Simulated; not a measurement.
## Molecular dynamics of BN

Input:

```yaml
accuracy: low
crystal:
  lattice:
    - [7.53, 0.0, 0.0]
    - [-3.765, 6.521171, 0.0]
    - [0.0, 0.0, 13.0]
  atoms:
    - { symbol: B, position: [0.0, 0.0, 0.0769231] }
    - { symbol: "N", position: [0.22222222, 0.11111111, 0.0769231] }
    - { symbol: B, position: [1.0e-08, 0.33333334, 0.0769231] }
    - { symbol: "N", position: [0.22222223, 0.44444445, 0.0769231] }
    - { symbol: B, position: [1.0e-08, 0.66666668, 0.0769231] }
    - { symbol: "N", position: [0.22222223, 0.7777778, 0.0769231] }
    - { symbol: B, position: [0.33333333, 0.0, 0.0769231] }
    - { symbol: "N", position: [0.55555555, 0.11111111, 0.0769231] }
    - { symbol: B, position: [0.33333333, 0.33333334, 0.0769231] }
    - { symbol: "N", position: [0.55555555, 0.44444445, 0.0769231] }
    - { symbol: B, position: [0.33333334, 0.66666668, 0.0769231] }
    - { symbol: "N", position: [0.55555556, 0.7777778, 0.0769231] }
    - { symbol: B, position: [0.66666665, 0.0, 0.0769231] }
    - { symbol: "N", position: [0.88888887, 0.11111111, 0.0769231] }
    - { symbol: B, position: [0.66666666, 0.33333334, 0.0769231] }
    - { symbol: "N", position: [0.88888888, 0.44444445, 0.0769231] }
    - { symbol: B, position: [0.66666667, 0.66666668, 0.0769231] }
    - { symbol: "N", position: [0.88888889, 0.7777778, 0.0769231] }
basis:
  ecutwfc: 420.0
kpoints:
  mp_grid: { grid: [2, 2, 1] }
hamiltonian:
  xc: pbe
  dispersion: d3bj
scf:
  occupations: { method: fermi_dirac, width: 0.05 }
  lower_state_search: "off"
md:
  timestep: 1
  n_steps: 160
  ensemble: nvt_langevin
  temperature: 500.0
  initial_velocities: maxwell_boltzmann
  seed: 201763
  friction: 0.005
```

Command:

```bash
$ dft run input.yaml --threads 1 --pin off --max-ram 3072MiB --backend cpu --events-out ev --progress --plain --runs-dir out
```

It starts from a relaxed structure.

Output, in part (step lines):

```
md step     0: t =     0.00 fs  T =   472.2 K  F+E_penalty+E_count = -4883.23559292 eV  E_kin = 1.098710 eV  (6 SCF iters)
md step     1: t =     1.00 fs  T =   441.6 K  F+E_penalty+E_count = -4883.19692905 eV  E_kin = 1.027399 eV  (8 SCF iters)
md step     2: t =     2.00 fs  T =   397.2 K  F+E_penalty+E_count = -4883.08620113 eV  E_kin = 0.924128 eV  (8 SCF iters)
md step     3: t =     3.00 fs  T =   324.3 K  F+E_penalty+E_count = -4882.92329123 eV  E_kin = 0.754547 eV  (7 SCF iters)
md step     4: t =     4.00 fs  T =   251.2 K  F+E_penalty+E_count = -4882.74365678 eV  E_kin = 0.584427 eV  (7 SCF iters)
md step     5: t =     5.00 fs  T =   186.4 K  F+E_penalty+E_count = -4882.58908815 eV  E_kin = 0.433608 eV  (5 SCF iters)
md step     6: t =     6.00 fs  T =   143.0 K  F+E_penalty+E_count = -4882.49286041 eV  E_kin = 0.332663 eV  (5 SCF iters)
md step     7: t =     7.00 fs  T =   126.0 K  F+E_penalty+E_count = -4882.46400205 eV  E_kin = 0.293239 eV  (5 SCF iters)
[... lines left out ...]
md step   159: t =   159.00 fs  T =   238.3 K  F+E_penalty+E_count = -4882.30276883 eV  E_kin = 0.554425 eV  (5 SCF iters)
md step   160: t =   160.00 fs  T =   259.5 K  F+E_penalty+E_count = -4882.33783330 eV  E_kin = 0.603805 eV  (7 SCF iters)
```

The steps, from the saved trajectory:

```tsv
time (fs)	T (K)	potential energy less start (eV)
0.0	472	0.000
5.0	186	0.647
10.0	208	0.614
15.0	259	0.610
20.0	242	0.676
25.0	315	0.551
30.0	222	0.789
35.0	352	0.565
40.0	324	0.679
45.0	237	0.861
50.0	257	0.784
55.0	284	0.760
60.0	307	0.704
65.0	249	0.774
70.0	361	0.579
75.0	349	0.664
80.0	347	0.747
85.0	330	0.868
90.0	331	0.906
95.0	377	0.829
100.0	346	0.907
105.0	347	0.831
110.0	414	0.636
115.0	409	0.729
120.0	354	0.881
125.0	326	1.005
130.0	356	0.977
135.0	375	0.919
140.0	305	0.985
145.0	406	0.798
150.0	382	0.800
155.0	265	0.962
160.0	260	0.898
```

All steps were run. The mean temperature of the second half is 30 % below the set value. A run of 0.16 ps of so small a system gives no equilibrium averages. Limits of this set-up: slab without dipole correction, low accuracy level.

Mean squared displacements from the first frame to the last, about the centre of mass: B 0.01 Å², N 0.01 Å².

Last frame:

```xyz
18
Lattice="7.5300 0.0000 0.0000 -3.7650 6.5212 0.0000 0.0000 0.0000 13.0000" Properties=species:S:1:pos:R:3
B 0.047 0.031 0.926
N 1.265 0.732 0.902
B -1.233 2.197 1.079
N -0.038 2.946 1.030
B -2.572 4.333 1.180
N -1.265 5.026 1.220
B 2.499 -0.059 0.975
N 3.723 0.755 1.037
B 1.211 2.228 1.063
N 2.489 2.977 1.098
B 0.000 4.356 1.044
N 1.223 5.132 0.910
B 4.976 0.064 0.973
N 6.282 0.726 0.899
B 3.736 2.215 1.068
N 4.966 2.914 1.169
B 2.466 4.461 0.920
N 3.796 5.103 0.961
```

Time of the run: 13 min on 1 thread of Arm Neoverse V2 (shared host), peak memory 0.77 GiB.
